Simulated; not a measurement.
input.yaml:

```yaml
crystal:
  lattice:
    - [3.4708632505, 2.003903832, 13.022707403]
    - [-1.7354316253, 1.001951916, 6.5113537015]
    - [0.0, -2.003903832, 6.5113537015]
  atoms:
    - { symbol: Rb, position: [0.2483225183, 0.4553456238, 0.5572209686] }
    - { symbol: Yb, position: [0.0045080747, 0.0062925721, 0.0073347399], spin: 0.86 }
    - { symbol: O, position: [0.1598823894, 0.1881881205, 0.346332406] }
    - { symbol: O, position: [0.3568088172, 0.6912233333, 0.7523689999] }
    - { symbol: Rb, position: [0.7649203432, 0.4822514308, 0.4832928465] }
    - { symbol: Yb, position: [0.5069940162, 0.0149565612, -0.0421104706], spin: 0.86 }
    - { symbol: O, position: [0.6256494807, 0.3203078755, 0.2714933163] }
    - { symbol: O, position: [0.8658420891, 0.726253356, 0.7203102561] }
basis:
  ecutwfc: 420
  ecutrho_ratio: 4
kpoints:
  mp_grid: { grid: [4, 8, 8] }
hamiltonian:
  xc: pbe
scf:
  occupations: { method: gaussian, width: 0.05 }
  lower_state_search: "off"
output:
  forces: true
  stress: true
  eigenvalues: true
  populations: true
magnetization:
  spin_polarized: true
relax:
  f_tol: 0.02
  max_steps: 80
  cell: { stress_tol: 0.2 }
checkpoint:
  read: start.run
```

Launched as:
```sh
dft run input.yaml --threads 2 --pin off --max-ram 2662MiB --backend cpu --events-out ev --progress --plain --runs-dir out
```

The folder start.run holds the converged state of an earlier run on the same cell; the run starts from that state's density and uses only the symmetry operations that the state has.

The start was a prototype's sites filled with these elements; the Crystallography Open Database holds the compound in this structure.

**Question.** What will the run give?

**Answer.** Final volume 16.99 Å³/atom, energy lowered by 100.4 meV/atom, pressure 0.0 GPa, gap on the mesh zero (metallic), site spin moments Yb 0.78; O 0.11 μB (PBE, scalar-relativistic).

Output, machine lines left out:

```
Yb: projections on atomic orbitals take those of the free atom [Kr 4d10] 4f14 5s2 5p6 5d0 6s2, of charge +0.00 (hamiltonian.pseudopotentials.projection_atoms); the dataset's partial waves leave at most 1.5e-4 of an orbital's norm unspanned inside its sphere
Pseudopotentials: kind: paw
Pseudopotential: Rb, paw, valence charge 9, recommended cutoff 420 eV (normal), Rb.paw
Pseudopotential: Yb, paw, valence charge 24, recommended cutoff 420 eV (normal), Yb.paw
Pseudopotential: O, paw, valence charge 6, recommended cutoff 420 eV (normal), O.paw
Crystal: 8 atoms, lattice volume = 135.865 Å³
Basis set: ecut = 420 eV, 2645 PW (Γ), FFT grids on a1−a2−a3, a2−a3, a3, exchange–correlation on 90×48×96 points (8 copies of the dense FFT grid, shifted against one another)
Bands: 56, of which v1, the nominal top of the filled ones, is band 45 counted from 1 (44 counted from 0)
Symmetry: 1 space group operations
Space group: P1 (ITA 1), of the structure as read, at distance tolerance 5.1e-5 Å
Magnetic group: BNS 1.1 (UNI 1), of the structure as read, at distance tolerance 5.1e-5 Å
k-points: 132 of 256 (time reversal used)
Initial density: read from a saved state, or passed on in memory by an earlier SCF of this step, an earlier step, the calling program or the single point that the run made first, carried with its atoms to this geometry
Starting moments: Σ|m| = 1.72 μB on 2 of 8 sites; this step starts from the density that it was given
Initial wavefunctions: pseudopotential atomic-orbital guess
Functional: x = pbe(κ = 0.804, μ = 0.21951), c = pbe(β = 0.06672)
```

SCF trace (energy estimate counted from the last row; the run made several SCF loops, for ionic steps, more bands or searches for a lower state, numbered loop.iteration):
```tsv
iteration	ΔE (eV)	density residual (eV)	M (μB)
1.1	0.642	3.69e0	2.000
1.2	-2.208	2.87e1	2.000
1.3	0.727	9.83e-1	2.000
1.4	0.638	7.93e0	2.000
1.5	0.773	2.20e-1	2.000
1.6	0.795	1.27e-1	2.000
1.7	0.799	4.07e-2	2.000
1.8	0.802	3.71e-2	2.000
1.9	0.802	6.30e-2	2.000
1.10	0.802	1.83e-2	2.000
1.11	0.803	1.29e-3	2.000
1.12	0.803	1.85e-2	2.000
1.13	0.803	1.58e-3	2.000
…	…	…	…
6.5	0.000	1.78e-8	2.000
6.6	0.000	1.01e-7	2.000
6.7	0.000	4.44e-9	2.000
6.8	0.000	4.53e-10	2.000
```

```
SCF converged after 8 iterations
Magnetization: 2.0000 μB (46.0000 up, 44.0000 down)
Absolute magnetization: 2.0722 μB (∫|ρ↑−ρ↓|, with the PAW one-centre terms)
Per-site moments (μB) at R_I (Å): [(0.00234, 1.20448), (0.78065, 0.94932), (0.10591, 0.94932), (0.10591, 0.94930), (0.00234, 1.20455), (0.78052, 0.94930), (0.10609, 0.94933), (0.10612, 0.94949)]
Free energy (F): -36403.058886 eV
E sigma→0 (E₀):  -36403.052971 eV
Entropy (-TS):   -0.011830 eV (-1.479 meV/atom)
Fermi energy:    9.921909 eV
--- Forces (eV/Å), atoms counted from 1 ---
  atom   1  Rb    -0.00033359    -0.00040206    -0.00046132
  atom   2  Yb    -0.00325526    -0.00130017     0.00448397
  atom   3  O      0.00401145    -0.00042958    -0.00103419
  atom   4  O     -0.00113170    -0.00171486     0.00148539
  atom   5  Rb     0.00014589    -0.00009288    -0.00056632
  atom   6  Yb     0.00360755     0.00283720    -0.00360003
  atom   7  O     -0.00334715     0.00005239    -0.00267465
  atom   8  O      0.00030219     0.00105254     0.00237146
--- Stress (GPa, compression-positive) ---
       -0.017181       0.003287       0.001076
        0.003287      -0.018480      -0.009426
        0.001075      -0.009423      -0.061759
  P = ⅓ Tr σ = -0.0325 GPa (-0.325 kbar)
--- Relaxed structure (5 steps of the walk, 5 accepted, 1 SCFs on fresh bases) ---
  F+E_penalty+E_count = -36403.05888584 eV   max|allowed force component| = 4.483e-3 eV/Å   (the final SCF, on the basis selected at the relaxed cell)
  cell:  # Å, volume = 135.9564 Å³
    - [3.47062, 2.00612, 13.02879]
    - [-1.73589, 1.00315, 6.51453]
    - [-0.00021, -2.00313, 6.51399]
  atoms:
    - { symbol: Rb, position: [0.25415, 0.48565, 0.51192] }
    - { symbol: Yb, position: [0.00411, -0.01445, 0.01202] }
    - { symbol: O, position: [0.14174, 0.26123, 0.28726] }
    - { symbol: O, position: [0.36644, 0.71017, 0.73667] }
    - { symbol: Rb, position: [0.75414, 0.48559, 0.51202] }
    - { symbol: Yb, position: [0.50409, -0.01437, 0.01214] }
    - { symbol: O, position: [0.64186, 0.26090, 0.28741] }
    - { symbol: O, position: [0.86639, 0.71011, 0.73679] }
--- Löwdin populations: 8 sites ---
  site symbol       q [e]    m [muB]
     0     Rb      8.0440     0.0010
     1     Yb     23.3466     0.7054
     2      O      6.7127     0.1430
     3      O      6.7126     0.1430
     4     Rb      8.0440     0.0010
     5     Yb     23.3465     0.7053
     6      O      6.7126     0.1432
     7      O      6.7126     0.1432
```

Cost: 19 min on 2 threads of Arm Neoverse V2 (shared host), peak memory 1.5 GiB.

Without a U or exact exchange the f states pile up at the Fermi level, so the metal found here may be the functional's error. No spin–orbit coupling, a notable omission for heavy elements. Site moments are of spin, integrated over atomic spheres. Only parallel moments were tried, so the real magnetic order may be another. The k-mesh is coarse, so small energy differences aren't converged.
